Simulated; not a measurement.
**GdCo2B2 (ThCr2Si2 type): equation of state**

One table from this session's results is given with a row withheld; the runs are named, their logs left out.

Program: an electronic-structure code. Level of theory: DFT PBE, scalar-relativistic, plane waves, PAW. These are calculated values, not measurements.

3 further runs of the same task are left out: 3 that didn't finish.

## The starting structure

Symmetry: I4/mmm, No. 139, tetragonal system. Conventional cell: a = 3.555 Å, b = 3.555 Å, c = 9.586 Å, α = 90.00°, β = 90.00°, γ = 90.00°. Gd (site symmetry 4/mmm) is surrounded by 10 B at 2.92 to 3.30 Å and 8 Co at 2.98 Å. Co (site symmetry -4m2) is surrounded by 4 B at 2.00 Å. Around B (site symmetry 4mm) lie 4 Co at 2.00 Å.

As a file:

```cif
data_structure
_symmetry_space_group_name_H-M 'P 1'
_symmetry_Int_Tables_number 1
_cell_length_a 5.4123
_cell_length_b 5.4123
_cell_length_c 5.4123
_cell_angle_alpha 141.649
_cell_angle_beta 141.649
_cell_angle_gamma 55.358
_cell_volume 60.59
loop_
_atom_site_label
_atom_site_type_symbol
_atom_site_fract_x
_atom_site_fract_y
_atom_site_fract_z
_atom_site_occupancy
Gd1 Gd 0.00000 0.00000 0.00000 1
Co1 Co 0.75000 0.25000 0.50000 1
Co2 Co 0.25000 0.75000 0.50000 1
B1 B 0.34463 0.34463 0.00000 1
B2 B 0.65537 0.65537 0.00000 1
```

This cell comes from an earlier session at PBE: 12.118 Å³/atom at 0.00 GPa, on a 12×12×12 mesh.

Volume factors to run: 0.980, 1.020, 0.960, 1.040, 1.070, 1.100, 0.945.

The first run:

input.yaml

```yaml
crystal:
  lattice:
    - [-1.7658076905, 1.7658076905, 4.7607580881]
    - [1.7658076905, -1.7658076905, 4.7607580881]
    - [1.7658076905, 1.7658076905, -4.7607580881]
  atoms:
    - { symbol: Gd, position: [0.0, 0.0, 0.0], spin: 7.64 }
    - { symbol: Co, position: [0.75, 0.25, 0.5], spin: 0.05 }
    - { symbol: Co, position: [0.25, 0.75, 0.5], spin: 0.05 }
    - { symbol: B, position: [0.3446300706, 0.3446300706, 0.0] }
    - { symbol: B, position: [0.6553699294, 0.6553699294, 0.0] }
basis:
  ecutwfc: 420
  ecutrho_ratio: 4
kpoints:
  mp_grid: { grid: [12, 12, 12] }
hamiltonian:
  xc: pbe
scf:
  occupations: { method: gaussian, width: 0.05 }
output:
  forces: true
  stress: true
  eigenvalues: true
  populations: true
magnetization:
  spin_polarized: true
relax:
  f_tol: 0.01
  max_steps: 40
  cell: { stress_tol: 0.1, fix: [volume] }
```

On the command line:

```sh
dft run input.yaml --threads 4 --pin off --max-ram 8192MiB --backend cpu --events-out ev --progress --plain --runs-dir out
```

Among the steps run: Scaling the volume by 0.980; Volume × 1.020; Scaling the volume by 0.960; Scaling the volume by 1.040; Scaling the volume by 1.070; Scaling the volume by 1.100; Volume × 0.945.

One of the session's tables, all rows but one given; the rest of the session is left out.

It belongs to the step «Energy and pressure against volume». 

| volume (Å³/atom) | energy (meV/atom) | pressure (GPa) | moment of atom 1 (μB) |
| --- | --- | --- | --- |
| 11.451 | 16.89 | 8.48 | 6.93 |
| 11.633 | 8.71 | 5.96 | 6.94 |
| 11.876 | 2.10 | 2.84 | 6.94 |
| 12.118 | 0.00 | 0.00 | 6.95 |
| 12.360 | ? | ? | ? |
| 12.603 | 7.70 | -4.90 | 6.96 |
| 12.966 | 22.46 | -7.98 | 6.96 |
| 13.330 | 43.70 | -10.62 | 6.97 |

**Question.** Estimate the row for volume (Å³/atom) = 12.360.

Worked estimate for «energy (meV/atom)». A straight line through the neighbours (12.118, 0.00) and (12.603, 7.70) gives 0.00 + (7.70 − 0.00) × (12.360 − 12.118) / (12.603 − 12.118) = 3.84; a parabola fitted to 4 rows on both sides gives 2.05.

**Answer.** energy (meV/atom): 1.99; pressure (GPa): -2.57; moment of atom 1 (μB): 6.95. In «energy (meV/atom)» the line misses by +1.85 and the parabola by +0.06.

To keep in mind: Warnings in the runs' records: stability check not made.

Run times: 8 of the runs behind this (inputs of 5 atoms) needed 54 to 72 s of wall time each (median 60 s), on 4 threads of Arm Neoverse V2. The hosts were shared with other jobs. The program was a development build.
